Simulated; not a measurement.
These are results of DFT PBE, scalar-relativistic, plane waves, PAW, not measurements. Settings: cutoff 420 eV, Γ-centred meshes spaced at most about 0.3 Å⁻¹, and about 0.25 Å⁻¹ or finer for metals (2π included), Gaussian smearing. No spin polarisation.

These are static total energies at zero pressure.

Two forms of LaNb₂N₂ were relaxed alike.

A.

```cif
data_structure
_symmetry_space_group_name_H-M 'P4/mbm'
_symmetry_Int_Tables_number 127
_cell_length_a 6.9717
_cell_length_b 6.9717
_cell_length_c 3.7569
_cell_angle_alpha 90.000
_cell_angle_beta 90.000
_cell_angle_gamma 90.000
_cell_volume 182.60
loop_
_atom_site_label
_atom_site_type_symbol
_atom_site_symmetry_multiplicity
_atom_site_Wyckoff_symbol
_atom_site_fract_x
_atom_site_fract_y
_atom_site_fract_z
_atom_site_occupancy
La1 La 2 a 0.00000 0.00000 0.00000 1
Nb1 Nb 4 h 0.35136 0.85136 0.50000 1
N1 N 4 h 0.14560 0.64560 0.50000 1
```

B.

```cif
data_structure
_symmetry_space_group_name_H-M 'P-3m1'
_symmetry_Int_Tables_number 164
_cell_length_a 3.4686
_cell_length_b 3.4686
_cell_length_c 8.5147
_cell_angle_alpha 90.000
_cell_angle_beta 90.000
_cell_angle_gamma 120.000
_cell_volume 88.72
loop_
_atom_site_label
_atom_site_type_symbol
_atom_site_symmetry_multiplicity
_atom_site_Wyckoff_symbol
_atom_site_fract_x
_atom_site_fract_y
_atom_site_fract_z
_atom_site_occupancy
La1 La 1 a 0.00000 0.00000 0.00000 1
Nb1 Nb 2 d 0.33333 0.66667 0.66315 1
N1 N 2 c 0.00000 0.00000 0.68038 1
```

Question: Which form is favoured at zero pressure, and by what margin per atom?

Answer: B is lower, by 0.33 eV/atom. A has space group P4/mbm (No. 127), 18.3 Å³/atom and no gap on its mesh; B has space group P-3m1 (No. 164), 17.7 Å³/atom and no gap. Counting N atoms around La and Nb (those within 1.25 times the shortest such distance or 1.15 times the sum of covalent radii), A has La 8, Nb 3 and B has La 2, Nb 3. Both come from invented guesses. The lowest form computed isn't among them: it has space group I4/mmm (No. 139), 14.9 Å³/atom and lies 275 meV/atom below the best shown.

A magnetic state wasn't ruled out in cells without spin, among them P-3m1. Cells relaxed within their symmetry can be saddle points. Some candidate types were left out of the draw beforehand, so a known form may be missing.
